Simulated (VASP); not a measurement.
A run of VASP 6.6.1 is set up as follows.

INCAR

```
SYSTEM = TaS2
ALGO     = Normal         ! electronic algorithm
DIPOL    = 0.5 0.5 0.500
EDIFF    = 1E-6           ! SCF threshold, eV
ENCUT    = 520            ! plane-wave cutoff, eV
GGA      = PE             ! functional
IDIPOL   = 3            
ISIF     = 2              ! what is computed and relaxed
ISMEAR   = 0              ! smearing method
LASPH    = .True.         ! aspherical terms in the spheres
LCHARG   = .False.        ! write CHGCAR
LDIPOL   = .True.       
LREAL    = .False.        ! projectors in reciprocal space
LWAVE    = .False.        ! write WAVECAR
NBANDS   = 18             ! bands
NELM     = 100            ! most SCF steps
PREC     = Accurate       ! precision mode
SIGMA    = 0.08           ! smearing width, eV
```

KPOINTS

```
k-points
0
Gamma
  12 12 1
  0 0 0
```

File POSCAR:

```
TaS2
1.0
    3.3178010484      0.0000000000      0.0000000000
   -1.6589005242      2.8732999926      0.0000000000
    0.0000000000      0.0000000000     19.1295207652
S Ta
2 1
Direct
    0.6666666667      0.3333333333      0.4182017991
    0.6666666667      0.3333333333      0.5817982009
    0.3333333333      0.6666666667      0.5000000000
```

Potentials or basis: VASP PAW PBE potentials, release 64 (S, Ta_pv).

Run with:

```console
$ cat potpaw_PBE.64/S/POTCAR potpaw_PBE.64/Ta_pv/POTCAR > POTCAR
$ mpirun -np 1 vasp_std > vasp.out
```

**Question.** Predict the band gap on the k mesh.

**Answer.** None (metal or under the smearing width).

**Question.** Predict the largest force.

**Answer.** 0.106 eV/Å.

Forces on the atoms (eV/Å):
```
S    0.000  0.000 -0.106
S    0.000  0.000  0.106
Ta   0.000  0.000  0.000
```

The run has no spin-orbit coupling, so splittings on Ta are missing.

Timing: the PBE single point behind this (3 atoms in its input) took 1.8 min (wall time) on one MPI rank of Intel Xeon Platinum 8259CL (Skylake/Cascade Lake). The host was shared, so the time is rough.
